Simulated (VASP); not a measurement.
A run of VASP 6.6.1 is set up as follows.

The input INCAR:

```
PREC = Accurate
ENCUT = 520
EDIFF = 1E-6
ISMEAR = 0
SIGMA = 0.05
LREAL = Auto
LASPH = True
NELM = 100
ALGO = Fast
ISIF = 2
LWAVE = False
LCHARG = True
GGA = PE
LELF = True
LVHAR = True
NBANDS = 57
```

Contents of KPOINTS:

```
regular mesh
0
Gamma
  2 2 1
```

POSCAR

```
C9N
1.0
    7.3980000000      0.0000000000      0.0000000000
   -3.6990000000      6.4068560000      0.0000000000
    0.0000000000      0.0000000000     13.0000000000
C N
18 2
Direct
    0.0067967385      0.0090748937      0.0521814587
    0.2215794383      0.1068370014      0.0611612953
   -0.0013536844      0.3313902257      0.0757865541
    0.2220405801      0.4437027149      0.1071834896
   -0.0091137721      0.6607240615      0.0885506110
    0.2236397154      0.7765029750      0.0863126114
    0.3317440389     -0.0071784303      0.0694147241
    0.5535829052      0.1027106345      0.0662617016
    0.3400734805      0.3251584176      0.0868589041
    0.5606783828      0.4372572004      0.0719474249
    0.3382847415      0.6714817360      0.0938692168
    0.5581942427      0.7767813762      0.0910943814
    0.6671529017     -0.0051058670      0.0728211648
    0.8912917976      0.1121983571      0.0634953642
    0.6665798270      0.3253594504      0.0613723573
    0.8867567088      0.4356091965      0.0702163092
    0.6762523293      0.6606067962      0.0925561181
    0.8952431711      0.7858200504      0.0621982591
    0.2913111437      0.3689810070      0.1912599839
    0.8644504735      0.7191251529      0.1731504404
```

Potentials or basis: VASP PAW PBE potentials, release 64 (C, N).

Run with:

```console
$ cat potpaw_PBE.64/C/POTCAR potpaw_PBE.64/N/POTCAR > POTCAR
$ mpirun -np 1 vasp_std > vasp.out
```

Estimate the largest force.

0.158 eV/Å.

Predict the band gap on the k mesh.

0.62 eV, indirect (least direct gap 0.64 eV).

Forces in eV/Å, atoms in the order of the input:
```
C   -0.011 -0.009 -0.014
C    0.003  0.007 -0.008
C    0.015  0.017  0.000
C   -0.062  0.028 -0.066
C    0.026 -0.029 -0.003
C   -0.004 -0.012  0.000
C   -0.008  0.002 -0.003
C   -0.003  0.003 -0.004
C    0.025 -0.014 -0.063
C    0.000  0.005 -0.021
C    0.006 -0.009  0.003
C    0.016 -0.010  0.005
C    0.011 -0.002 -0.005
C   -0.003 -0.007  0.001
C    0.000 -0.002 -0.008
C    0.012  0.002  0.001
C   -0.035 -0.008  0.005
C    0.000  0.064 -0.096
N    0.013 -0.017  0.156
N    0.000 -0.007  0.119
```

Caveat: the k mesh is coarse (spacing up to 0.49 Å⁻¹), so the values aren't converged. PBE gaps usually lie below the measured ones, often by a third to a half.

Timing: the PBE single point behind this (20 atoms in its input) took 6.8 min of wall time on one MPI rank of Intel Xeon Platinum 8488C (Sapphire Rapids). The host was shared with other jobs, which can slow a run.
